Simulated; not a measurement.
# TiP (F-43m): reference runs

Aim: a first look at TiP with PBE, on the cell as given and on a disturbed one.

Program: an electronic-structure code. These are calculated values, not measurements. Logs are shortened: lines on timing, memory, paths and dates and some standing lists are left out, and cuts for length are marked.

### 1 The structure

The structure is cubic, space group F-43m (No. 216). Conventional cell: a = 5.551 Å, b = 5.551 Å, c = 5.551 Å, α = 90.00°, β = 90.00°, γ = 90.00°. Ti (site symmetry -43m) has 4 P at 2.40 Å as nearest neighbours. Around P (site symmetry -43m) lie 4 Ti at 2.40 Å.

The cell was built by a generator and needn't be a form met in nature.

### 2 Single point, PBE

Contents of input.yaml:

```yaml
crystal:
  lattice:
    - [0.0, 2.7753, 2.7753]
    - [2.7753, 0.0, 2.7753]
    - [2.7753, 2.7753, 0.0]
  atoms:
    - { symbol: Ti, position: [0.5, 0.5, 0.5] }
    - { symbol: P, position: [0.25, 0.25, 0.25] }
hamiltonian:
  xc: pbe
  pseudopotentials: { kind: paw }
kpoints:
  mp_grid: { grid: [8, 8, 8] }
scf:
  occupations: { method: fermi_dirac, width: 0.05 }
output:
  forces: true
  stress: true
  eigenvalues: true
```

Potentials or basis: built-in PAW.

The run is started by

```
> dft run input.yaml --threads 2 --pin off --max-ram 5632MiB --backend cpu --events-out ev --progress --plain --runs-dir out
```

The log of the run:

```text
Warning: RAYON_NUM_THREADS=2 ignored (pool sized by the plan → 2); use --threads N
Engine: dft, x86_64-unknown-linux-gnu
Pseudopotentials: kind: paw
Pseudopotential: Ti, paw, valence charge 12, recommended cutoff 420 eV (normal), Ti.paw
Pseudopotential: P, paw, valence charge 5, recommended cutoff 420 eV (normal), P.paw
Functional definition: PBE
  parameter kappa = 0.804
  parameter beta = 0.06672455060314922
  exchange = pbe_x(kappa = kappa, mu = beta*pi^2/3)
  correlation = pbe_c(beta = beta)
Crystal: 2 atoms, lattice volume = 42.752 Å³
Basis set: ecut = 420 eV, 869 PW (Γ), exchange–correlation on 54×54×54 points (8 copies of the dense FFT grid, shifted against one another)
Bands: 13, of which v1, the nominal top of the filled ones, is band 9 counted from 1 (8 counted from 0)
Symmetry: 24 space group operations
Space group: F-43m (ITA 216), of the structure as read, at distance tolerance 3.5e-5 Å
k-points: 29 of 512 (time reversal used)
Non-local potential: Ti, projectors of the file, l = 0: 3, l = 1: 2, l = 2: 3, l = 3: 1
Non-local potential: P, projectors of the file, l = 0: 2, l = 1: 2, l = 2: 2
PAW form: soft (Blöchl's): semilocal exchange-correlation on the pseudo side does not see the compensation charge
PAW one-centre angular grid: Ti, 590 points (default); XC on 64 Gauss nodes
PAW one-centre angular grid: P, 110 points (default); XC on 64 Gauss nodes
Initial density: superposition of atomic densities (neutral atoms: chi_scale 0, normalization atom), corrected by the library's trained network
Initial wavefunctions: pseudopotential atomic-orbital guess
Functional: x = pbe(κ = 0.804, μ = 0.2195149727645171), c = pbe(β = 0.06672455060314922)
SCF iter   1: F=—  HF=-3256.391361 eV  |F-HF|=—  |Δ(HF+E_count)|=         —  Δρ=3.77e-3  dr2=4.24e-3  ethr=1.77e-3  ⟨swp⟩=5.8  Hψ=2224  notcnv=0
preconditioner: auto → Kerker (q_TF=auto, 2.340 Å⁻¹)  [metal: Δε(μ)=0.089 eV  Ē_g=5.932 eV  σ=0.050 eV  W_gap=0.39  n_scr=14 (ndim 8)  ℏωp=17.0 eV  f_vac=0.000  D(μ)=2.03/eV (n_scr^D=14)]
SCF iter   2: F=—  HF=-3256.391479 eV  |F-HF|=—  |Δ(HF+E_count)|=   1.18e-4  Δρ=2.29e-3  dr2=1.69e-3  ethr=2.49e-5  ⟨swp⟩=2.0  Hψ=737  notcnv=0
SCF iter   3: F=—  HF=-3256.391735 eV  |F-HF|=—  |Δ(HF+E_count)|=   2.56e-4  Δρ=2.99e-4  dr2=5.19e-5  ethr=9.95e-6  ⟨swp⟩=1.9  Hψ=445  notcnv=0
SCF iter   4: F=—  HF=-3256.391757 eV  |F-HF|=—  |Δ(HF+E_count)|=   2.24e-5  Δρ=9.74e-5  dr2=3.72e-6  ethr=3.06e-7  ⟨swp⟩=2.3  Hψ=550  notcnv=0
SCF iter   5: F=—  HF=-3256.391757 eV  |F-HF|=—  |Δ(HF+E_count)|=   3.06e-7  Δρ=3.34e-5  dr2=4.65e-7  ethr=2.19e-8  ⟨swp⟩=2.9  Hψ=693  notcnv=0
SCF iter   6: F=-3256.391758 eV  HF=-3256.391758 eV  |F-HF|=9.23e-9  |Δ(HF+E_count)|=   2.10e-7  Δρ=8.54e-6  dr2=3.53e-8  ethr=5.88e-10  ⟨swp⟩=6.1  Hψ=1718  notcnv=0
SCF 1 converged in 6 iterations: F = -3256.391758 eV  dr2 = 3.53e-8
SCF converged after 6 iterations
Free energy (F): -3256.391758 eV
Harris-Foulkes:  -3256.391758 eV  (|F-HF|=9.23e-9)
Internal energy: -3256.375197 eV  (E = F + TS)
E sigma→0 (E₀):  -3256.383477 eV
Entropy (-TS):   -0.016561 eV (-8.280 meV/atom)
Fermi energy:    8.016559 eV
--- Per-component energies (eV) ---
  E_band       = -218.663260
  E_kinetic    = 341.883493
  E_local      = -1228.063243  (includes V_loc(G=0)·N_el)
  E_nonlocal   = 42.678287
  E_hartree    = 492.633555
  E_xc         = -158.620443
  E_vxc        = -182.156252  (∫ρ·V_xc dr)
  E_paw        = -1616.994985  (= ΣΔE_a)
  E_vpaw       = -178.273574  (= ΣTr[D̂ρ^β])
  E_aug_tail   = 0.000122  (compensation charges beyond the density's cutoff)
  E_ewald      = -1129.891983
  E_smearing   = -0.016561  (= −TS)
  E_closure    = 0.000000  (closes the sum)
  Σ components = -3256.391758   (vs F -3256.391758, Δ=0.00e0)
--- Forces (eV/Å), atoms counted from 1 ---
  atom   1  Ti    -0.00000000     0.00000000     0.00000000
  atom   2  P     -0.00000000     0.00000000    -0.00000000
  max |Σ_I F_I| component: 3.98e-16 eV/Å
--- Stress (GPa, compression-positive) ---
        0.038218       0.000000      -0.000000
        0.000000       0.038218      -0.000000
       -0.000000      -0.000000       0.038218
  P = ⅓ Tr σ = 0.0382 GPa (0.382 kbar)
--- Band table (eV; the first three rows and the last of 29) ---
  k-point 0: bands = ["-49.4239", "-25.6796", "-25.6796", "-25.6796", "-3.0749", "5.3051", "5.3051", "5.3051", "8.4838", "8.4838", "11.6048", "12.8002", "12.8002"]
  k-point 1: bands = ["-49.4236", "-25.6853", "-25.6804", "-25.6804", "-2.9349", "5.0423", "5.3623", "5.3623", "8.4401", "8.4401", "11.5736", "12.5925", "12.5985"]
  k-point 2: bands = ["-49.4228", "-25.6990", "-25.6825", "-25.6825", "-2.5702", "4.4896", "5.4848", "5.4848", "8.4263", "8.4263", "10.4310", "12.0546", "12.0546"]
  k-point 28: bands = ["-49.4208", "-25.7102", "-25.7015", "-25.6939", "-1.5961", "4.4443", "4.9655", "5.9882", "7.3425", "8.3540", "9.1363", "9.6820", "10.5458"]
```

Wall time 1.2 s (2 threads of AMD EPYC 7R43 (Zen 3), shared host); peak memory 0.36 GiB.

What came out:

| Item | Value |
| --- | --- |
| Free energy | -3256.3918 eV |
| Pressure | 0.0 GPa |
| Band gap on the k mesh | none (metal or under the smearing width) |

### 3 Single point, PBE (atoms moved at random, drawn with an rms of 0.05 Å)

Changes to input.yaml since step 2:

```diff
@@ -6,4 +6,4 @@
   atoms:
-    - { symbol: Ti, position: [0.5, 0.5, 0.5] }
-    - { symbol: P, position: [0.25, 0.25, 0.25] }
+    - { symbol: Ti, position: [0.507655, 0.513753, 0.493557] }
+    - { symbol: P, position: [0.245122, 0.245743, 0.26467] }
 hamiltonian:
```

Potentials or basis: built-in PAW.

The run is started by

```
> dft run input.yaml --threads 2 --pin off --max-ram 5632MiB --backend cpu --events-out ev --progress --plain --runs-dir out
```

The log of the run:

```text
Warning: RAYON_NUM_THREADS=2 ignored (pool sized by the plan → 2); use --threads N
[... 9 set-up lines as earlier in the session ...]
Crystal: 2 atoms, lattice volume = 42.752 Å³
Basis set: ecut = 420 eV, 869 PW (Γ), exchange–correlation on 54×54×54 points (8 copies of the dense FFT grid, shifted against one another)
Bands: 13, of which v1, the nominal top of the filled ones, is band 9 counted from 1 (8 counted from 0)
Symmetry: 1 space group operations
Space group: P1 (ITA 1), of the structure as read, at distance tolerance 3.5e-5 Å
k-points: 260 of 512 (time reversal used)
[... 8 set-up lines as earlier in the session ...]
SCF iter   1: F=—  HF=-3256.355988 eV  |F-HF|=—  |Δ(HF+E_count)|=         —  Δρ=3.95e-3  dr2=4.44e-3  ethr=1.77e-3  ⟨swp⟩=5.8  Hψ=20171  notcnv=0
preconditioner: auto → Kerker (q_TF=auto, 2.340 Å⁻¹)  [metal: Δε(μ)=0.008 eV  Ē_g=5.938 eV  σ=0.050 eV  W_gap=0.04  n_scr=14 (ndim 8)  ℏωp=17.0 eV  f_vac=0.000  D(μ)=1.91/eV (n_scr^D=14)]
SCF iter   2: F=—  HF=-3256.356197 eV  |F-HF|=—  |Δ(HF+E_count)|=   2.09e-4  Δρ=2.39e-3  dr2=1.75e-3  ethr=2.61e-5  ⟨swp⟩=2.0  Hψ=6441  notcnv=0
SCF iter   3: F=—  HF=-3256.356477 eV  |F-HF|=—  |Δ(HF+E_count)|=   2.80e-4  Δρ=3.02e-4  dr2=5.64e-5  ethr=1.03e-5  ⟨swp⟩=1.9  Hψ=4019  notcnv=0
SCF iter   4: F=—  HF=-3256.356496 eV  |F-HF|=—  |Δ(HF+E_count)|=   1.90e-5  Δρ=9.00e-5  dr2=3.14e-6  ethr=3.32e-7  ⟨swp⟩=2.3  Hψ=4597  notcnv=0
SCF iter   5: F=—  HF=-3256.356497 eV  |F-HF|=—  |Δ(HF+E_count)|=   6.68e-7  Δρ=2.82e-5  dr2=3.85e-7  ethr=1.85e-8  ⟨swp⟩=2.8  Hψ=5678  notcnv=0
SCF iter   6: F=-3256.356497 eV  HF=-3256.356497 eV  |F-HF|=8.69e-9  |Δ(HF+E_count)|=   1.52e-7  Δρ=7.60e-6  dr2=3.06e-8  ethr=5.88e-10  ⟨swp⟩=6.0  Hψ=15222  notcnv=0
SCF 1 converged in 6 iterations: F = -3256.356497 eV  dr2 = 3.06e-8
SCF converged after 6 iterations
Free energy (F): -3256.356497 eV
Harris-Foulkes:  -3256.356497 eV  (|F-HF|=8.69e-9)
Internal energy: -3256.340914 eV  (E = F + TS)
E sigma→0 (E₀):  -3256.348706 eV
Entropy (-TS):   -0.015582 eV (-7.791 meV/atom)
Fermi energy:    8.013421 eV
--- Per-component energies (eV) ---
  E_band       = -218.637437
  E_kinetic    = 341.986500
  E_local      = -1228.794201  (includes V_loc(G=0)·N_el)
  E_nonlocal   = 42.723652
  E_hartree    = 492.968454
  E_xc         = -158.636856
  E_vxc        = -182.177097  (∫ρ·V_xc dr)
  E_paw        = -1617.022379  (= ΣΔE_a)
  E_vpaw       = -178.312713  (= ΣTr[D̂ρ^β])
  E_aug_tail   = 0.000122  (compensation charges beyond the density's cutoff)
  E_ewald      = -1129.566206
  E_smearing   = -0.015582  (= −TS)
  E_closure    = -0.000000  (closes the sum)
  Σ components = -3256.356497   (vs F -3256.356497, Δ=0.00e0)
--- Forces (eV/Å), atoms counted from 1 ---
  atom   1  Ti     0.02869778     0.20219607    -0.77643452
  atom   2  P     -0.02869270    -0.20219180     0.77642338
  max |Σ_I F_I| component: 1.11e-5 eV/Å
--- Stress (GPa, compression-positive) ---
        0.488278      -3.659422       0.991721
       -3.659422       0.461483       0.248305
        0.991721       0.248306       0.064919
  P = ⅓ Tr σ = 0.3382 GPa (3.382 kbar)
--- Band table (eV; the first three rows and the last of 260) ---
  k-point 0: bands = ["-49.4194", "-25.6852", "-25.6775", "-25.6667", "-3.0765", "5.2121", "5.2928", "5.4201", "8.4807", "8.4914", "11.5432", "12.5371", "12.8810"]
  k-point 1: bands = ["-49.4190", "-25.6904", "-25.6785", "-25.6675", "-2.9393", "5.1145", "5.2672", "5.3538", "8.4458", "8.4616", "11.5337", "12.4003", "12.7381"]
  k-point 2: bands = ["-49.4182", "-25.7034", "-25.6806", "-25.6696", "-2.5821", "4.5320", "5.3839", "5.4205", "8.4406", "8.4801", "10.4925", "12.1773", "12.1868"]
  k-point 259: bands = ["-49.4170", "-25.7181", "-25.6881", "-25.6727", "-1.9771", "3.7928", "5.5260", "5.5799", "8.6889", "8.7954", "8.9964", "11.0207", "11.2188"]
```

Wall time 6.9 s (2 threads of AMD EPYC 7R43 (Zen 3), shared host); peak memory 0.5 GiB.

What came out:

```
Free energy            : -3256.3565 eV
Pressure               : 0.3 GPa
Largest force          : 0.803 eV/Å
Band gap on the k mesh : none (metal or under the smearing width)
```

Forces in eV/Å, atoms in the order of the input:
```
Ti   0.029  0.202 -0.776
P   -0.029 -0.202  0.776
```

Stress tensor (GPa, compression positive):
```
 0.49 -3.66  0.99
-3.66  0.46  0.25
 0.99  0.25  0.06
```

Levels at points of the mesh, in eV from the Fermi level:
| k point | band 4 | band 5 | band 6 | band 7 | band 8 | band 9 | band 10 | band 11 | band 12 | band 13 |
| --- | --- | --- | --- | --- | --- | --- | --- | --- | --- | --- |
| (0.00, 0.00, 0.00) | -33.68 | -11.09 | -2.80 | -2.72 | -2.59 | 0.47 | 0.48 | 3.53 | 4.52 | 4.87 |
| (0.00, 0.00, -0.50) | -33.69 | -10.00 | -4.22 | -2.55 | -2.51 | 0.71 | 0.79 | 1.06 | 3.16 | 3.29 |
| (0.00, -0.50, 0.00) | -33.69 | -9.96 | -4.21 | -2.33 | -2.28 | 0.63 | 0.74 | 0.79 | 2.73 | 2.92 |
| (0.00, -0.50, -0.50) | -33.70 | -9.60 | -4.33 | -1.93 | -1.91 | -0.63 | 1.04 | 1.12 | 1.42 | 1.45 |
| (-0.50, 0.00, 0.00) | -33.69 | -9.96 | -4.21 | -2.37 | -2.30 | 0.63 | 0.76 | 0.82 | 2.78 | 2.99 |
| (-0.50, 0.00, -0.50) | -33.70 | -9.61 | -4.33 | -1.95 | -1.89 | -0.64 | 1.04 | 1.12 | 1.40 | 1.47 |
| (-0.50, -0.50, 0.00) | -33.69 | -9.61 | -4.33 | -2.03 | -1.79 | -0.65 | 1.06 | 1.13 | 1.32 | 1.56 |
| (-0.50, -0.50, -0.50) | -33.69 | -9.99 | -4.22 | -2.49 | -2.43 | 0.68 | 0.78 | 0.98 | 3.01 | 3.21 |
